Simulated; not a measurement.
Relaxed sheet of LaSi$_{2}$:

```yaml
crystal:
  lattice:
    - [3.85821, 0.00000, 0.00000]
    - [-1.92910, 3.34130, 0.00000]
    - [0.00000, 0.00000, 30.00000]
  periodic: [true, true, false]
  atoms:
    - { symbol: La, position: [0.00000, 0.00000, 0.57456] }
    - { symbol: Si, position: [0.33333, 0.66667, 0.50744] }
    - { symbol: Si, position: [0.66667, 0.33333, 0.48466] }
```

Method: DFT PBE+D3(BJ), scalar-relativistic, plane waves, PAW. Cutoff 420 eV; k points 12×12×1 on the computed 3-atom cell (Γ-centred); Gaussian smearing, width 0.10 eV; no spin polarisation. No periodic images along c.

Atoms relax at each strain; gaps are the least on the k mesh and, where one was run, the band path; stress is positive in compression; a small gap beside an unstrained semimetal counts as not resolved, since a crossing can lie between the k points. Unstrained, the gap is none (metal or semimetal) and the thickness 2.697 Å.

Q: How does it respond to strain along x (y held)?

A: 
```
strain (%)  ΔE (meV/cell)  σxx (N/m)  σyy (N/m)                        gap  thickness (Å)
        -2           11.9       1.50       0.50  none (metal or semimetal)          2.734
        +2           10.6      -1.27      -0.51  none (metal or semimetal)          2.656
        +5           60.0      -2.68      -1.30  none (metal or semimetal)          2.581
```

Spin-orbit coupling is left out, which matters for the bands of heavy elements. Empty f levels come out too low without a Hubbard U and can form the conduction band's edge or flat bands above it. The sheet is a generated trial structure of the MX2ene type, which may not exist.

The stresses at ±2 % give C11 = 69 N/m along the strain and C12 = 25 N/m across it. The energy's curvature, (ΔE₊ + ΔE₋)/(ε²·A) with A = 12.89 Å², gives 70 N/m for C11.

Wall times with 3 atoms in the input, where recorded: PBE+D3(BJ) cell relaxation, 45 s; PBE+D3(BJ) relaxation (3 runs), 75 s to 1.9 min each. They ran on 2 threads of Arm Neoverse V1. Launch command: `dft run input.yaml --threads 2 --pin off --max-ram 4096MiB --backend cpu --events-out ev --progress --plain --runs-dir out`. Each time covers all that its run computed. The hosts were shared with other jobs. The program was a development build.
